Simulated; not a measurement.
# What DFT gives for IrO$_{2}$

```xyz
6
Lattice="4.6801 0.0000 0.0000 0.0000 4.6801 0.0000 0.0000 0.0000 3.0765" Properties=species:S:1:pos:R:3 pbc="T T T"
Ir    0.0000    0.0000    0.0000
Ir    2.3400    2.3400    1.5382
O     1.4227    1.4227    0.0000
O     3.2573    3.2573    0.0000
O     3.7628    0.9173    1.5382
O     0.9173    3.7628    1.5382
```

Single point with PBE, with U_eff = 1.4 eV on Ir d (all-electron-ortho-atomic projectors), collinear spin. Cutoff 420 eV, PAW datasets, 5×5×8 Γ-centred k mesh, fermi-dirac filling (width 0.1 eV).

The state carries no moments; the state need not be the lowest.

Problem. Give the Bader charges.

Solution. Bader charges in e: Ir +1.73, O -0.87. In the mean Ir gives up most and O takes most.

Problem. Are the atoms at rest?

Solution. Nearly at rest: the largest force is 0.034 eV/Å.

Problem. What do density and ELF say about some of the short contacts?

Solution. Ir–O at 2.01 Å: least valence density 0.82 e/Å³ and ELF 0.23 there. Both are smooth PAW fields, read partly inside the augmentation spheres.

Problem. Is there a gap?

Solution. It is a metal, with about 3.3 states/eV a cell as the mean within 0.25 eV of the Fermi level, mostly Ir d (51 %) and O p (47 %).

Problem. What does the stress say?

Solution. The pressure is -4.6 GPa (compression positive), so with the atoms held at these fractions the cell would first shrink. The principal stresses -10.1, -10.1, 6.2 GPa differ, so its shape would change too.

Origin: a known structure type with other elements, at an estimated volume, so it need not be a known compound.

Cost: the run behind this (6 atoms in its input) took 52 s on one thread (processor not recorded). The program was a development build.
